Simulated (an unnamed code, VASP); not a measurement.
# KBr: VASP beside the unnamed code

INCAR

```
SYSTEM = KBr
PREC     = Accurate       ! precision mode
ENCUT    = 600            ! plane-wave cutoff, eV
EDIFF    = 1E-6           ! SCF threshold, eV
ISMEAR   = -1             ! smearing method
SIGMA    = 0.0127         ! smearing width, eV
LREAL    = .FALSE.        ! projectors in reciprocal space
LASPH    = .TRUE.         ! aspherical terms in the spheres
NELM     = 100            ! most SCF steps
ALGO     = Fast           ! electronic algorithm
ISIF     = 3              ! what is computed and relaxed
LWAVE    = .FALSE.        ! write WAVECAR
LCHARG   = .FALSE.        ! write CHGCAR
GGA      = PE             ! functional
IBRION   = 2              ! ionic algorithm
NSW      = 60             ! ionic steps
EDIFFG   = -0.01          ! ionic threshold
```

The input KPOINTS:

```
Automatic mesh
0
G
  5 5 5
  0 0 0
```

The input POSCAR:

```
KBr
1.0
    0.0000000000      3.3069800000      3.3069800000
    3.3069800000      0.0000000000      3.3069800000
    3.3069800000      3.3069800000      0.0000000000
K Br
1 1
Direct
    0.0000000000      0.0000000000      0.0000000000
    0.5000000000      0.5000000000      0.5000000000
```

Input for the unnamed code:

```yaml
crystal:
  lattice:
    - [0.0, 3.30698, 3.30698]
    - [3.30698, 0.0, 3.30698]
    - [3.30698, 3.30698, 0.0]
  atoms:
    - { symbol: K, position: [0.0, 0.0, 0.0] }
    - { symbol: Br, position: [0.5, 0.5, 0.5] }
  symmetry: { tolerance: 0.0003 }
kpoints:
  mp_grid: { grid: [5, 5, 5], shift: [0, 0, 0] }
magnetization:
  spin_polarized: false
scf:
  occupations: { method: fermi_dirac, width: 0.0127 }
hamiltonian:
  pseudopotentials: { kind: paw }
  xc: pbe
basis:
  ecutwfc: 420
output:
  forces: true
  stress: true
  eigenvalues: true
relax:
  max_steps: 40
  cell: {}
```

The cell was built by a generator and needn't be a form met in nature.

Alike in both runs: task relaxation of cell and atoms; functional PBE; k mesh 5 × 5 × 5; occupations fermi-dirac, width 0.0127 eV; no spin polarisation.

```csv
,VASP,unnamed code
version,VASP 6.6.1,unnamed code
potentials or method,"VASP PAW PBE potentials, release 64 (K_sv, Br)",PAW plane waves
plane-wave cutoff (eV),600,420
valence electrons in the cell,16,16
```

```csv
,VASP,unnamed code,unnamed code less VASP
"gap on the k mesh at the Fermi level, each at its own relaxed structure (eV)",4.30,4.31,+0.012
relaxed volume (Å³/atom),37.80,37.63,-0.169
relaxed cell length with the largest relative difference (Å),4.746,4.739,-0.0071
energy change over the relaxation (meV/atom),-3,-3,+0.4
```

As with any semilocal functional, this PBE gap is likely too small.

Time and hardware:

|  | VASP | unnamed code |
| --- | --- | --- |
| wall time | not given | 2.8 s |
| run on | 1 core | 1 thread |
| processor | Intel Xeon 6975P-C (Granite Rapids) | Arm Neoverse V2 |
| launch command | `mpirun -np 1 vasp_std > vasp.out` | `dft run input.yaml --threads 1 --pin off --max-ram 2560MiB --backend cpu --events-out ev --progress --plain --runs-dir out` |

Each run was timed once on a shared host, so it is rough. The unnamed code's time covers its whole relaxation, of 4 steps. The unnamed code was a development build.
